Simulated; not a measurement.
The calculation used an electronic-structure code, DFT PBE, scalar-relativistic, plane waves, PAW, and for the lanthanide a 4f-in-core norm-conserving potential. Settings: cutoff 690 eV, Γ-centred meshes spaced at most about 0.3 Å⁻¹, and about 0.25 Å⁻¹ or finer for metals (2π included), Gaussian smearing. No spin polarisation.

Each guess is relaxed in cell and atoms at zero pressure, on a coarse mesh first where it starts far from rest and then on a converged one. The steps can't lower the symmetry of the start, but it can rise. Energies are static (0 K, no zero-point motion).

Two unrelaxed guesses for TmHgH4:

Guess 1.

```xyz
6
Lattice="0.0000 3.3942 3.3942 3.3942 0.0000 3.3942 3.3942 3.3942 0.0000" Properties=species:S:1:pos:R:3 pbc="T T T"
Tm    0.0000    0.0000    0.0000
Hg    1.6971    1.6971    1.6971
H     2.5522    4.2362    2.5522
H     2.5522    2.5522    4.2362
H     4.2362    4.2362    4.2362
H     4.2362    2.5522    2.5522
```

Guess 2.

```xyz
6
Lattice="3.4079 0.0000 0.0000 -1.7040 2.9513 0.0000 0.0000 0.0000 6.9277" Properties=species:S:1:pos:R:3 pbc="T T T"
Tm    0.0000    0.0000    3.4638
Hg    0.0000    0.0000    0.0000
H     0.0000    1.9676    5.2622
H     0.0000    1.9676    1.6655
H     1.7040    0.9838    5.2622
H     1.7040    0.9838    1.6655
```

Question: Where do they end, and which end is lower?

Answer: Guess 2 ends lower, by 0.57 eV/atom. Guess 1: F-43m at 13.0 Å³/atom → F-43m at 10.9 Å³/atom; Guess 2: P6/mmm at 11.6 Å³/atom → P6/mmm at 11.8 Å³/atom. Counting H atoms around Hg and Tm (those within 1.25 times the shortest such distance or 1.15 times the sum of covalent radii, 1.27 where that leaves under three; the shortest distance is added where it exceeds 1.18 times the sum of covalent radii), the end of guess 1 has Tm 12, Hg 12 from 2.7 Å and the end of guess 2 has Tm 12, Hg 12 from 3.2 Å. End of guess 1. Conventional cell: a = 6.394 Å. Around Tm lie 12 H at 2.63 Å and 4 Hg at 2.77 Å; Hg has 12 H at 2.68 Å and 4 Tm at 2.77 Å; around H lie 3 H at 2.06 Å, 3 H at 2.46 Å, 3 Tm at 2.63 Å and 3 Hg at 2.68 Å. End of guess 2. Conventional cell: a = 3.452 Å, c = 6.867 Å. Around Tm lie 12 H at 2.21 Å, 2 Hg at 3.43 Å and 6 Tm at 3.45 Å; Hg has 12 H at 3.17 Å, 2 Tm at 3.43 Å and 6 Hg at 3.45 Å; H is surrounded by 4 H at 1.93–1.99 Å, 3 Tm at 2.21 Å, 3 H at 2.77 Å and 3 Hg at 3.17 Å.

Ends held by symmetry can be saddle points. Spin–orbit coupling, which can matter for Hg, is left out. With hydrogen, zero-point motion can shift such differences by 10 meV/atom or more.

The lanthanide is trivalent by construction, without f bands, f moments or other valences.
